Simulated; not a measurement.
TlAgS2: stable or not

The structure comes from a generated guess, relaxed at this level; another structure or a mixture of phases may lie lower.

All numbers below come from DFT PBE, scalar-relativistic, plane waves, PAW. Cutoff 420 eV, Γ-centred 12×12×8 mesh (4-atom cell), Gaussian smearing of 0.10 eV, no spin polarisation.

```cif
data_structure
_symmetry_space_group_name_H-M 'P-4m2'
_symmetry_Int_Tables_number 115
_cell_length_a 4.2027
_cell_length_b 4.2027
_cell_length_c 5.9928
_cell_angle_alpha 90.000
_cell_angle_beta 90.000
_cell_angle_gamma 90.000
_cell_volume 105.85
loop_
_atom_site_label
_atom_site_type_symbol
_atom_site_symmetry_multiplicity
_atom_site_Wyckoff_symbol
_atom_site_fract_x
_atom_site_fract_y
_atom_site_fract_z
_atom_site_occupancy
Tl1 Tl 1 c 0.50000 0.50000 0.50000 1
Ag1 Ag 1 a 0.00000 0.00000 0.00000 1
S1 S 2 g 0.50000 0.00000 0.24092 1
```

The zero of energy is the elements' standard structures at the same level; no fitted shifts are applied.

**Question.** These tests were run: energy against the elements; random kick, then relaxation without symmetry; phonons on a 2×2×1 q mesh. What do they show?

**Answer.**

```tsv
test	result
energy against the elements	−0.15 eV/atom
random kick, then relaxation without symmetry	returns
phonons on a 2×2×1 q mesh	no imaginary mode on the mesh, but the interpolation dips to 28i cm⁻¹ between its points
```

It fails none of these tests outright. Whether a mixture of other phases lies lower isn't tested here. Undecided within the accuracy: phonons on a 2×2×1 q mesh.

These runs have no spin–orbit coupling, which can matter for Tl. The reference form of S is held partly by dispersion forces, which this level lacks. The kick test ran on a coarse mesh. The run for the phonons used a 12×12×8 k mesh and Fermi–Dirac smearing of 0.15 eV.

Wall time of the runs, where recorded: PBE single point (3 runs, 4 atoms), 2.3 to 8.1 s each; PBE cell relaxation (4 atoms), 37 s; PBE phonon run, 14 min. They ran on one thread of Intel Xeon 6975P-C (Granite Rapids). Launch command: `dft run input.yaml --threads 1 --pin off --max-ram 3072MiB --backend cpu --events-out ev --progress --plain --runs-dir out`. This isn't a like-for-like benchmark. The hosts were shared, so the times are rough. The program was a development build.
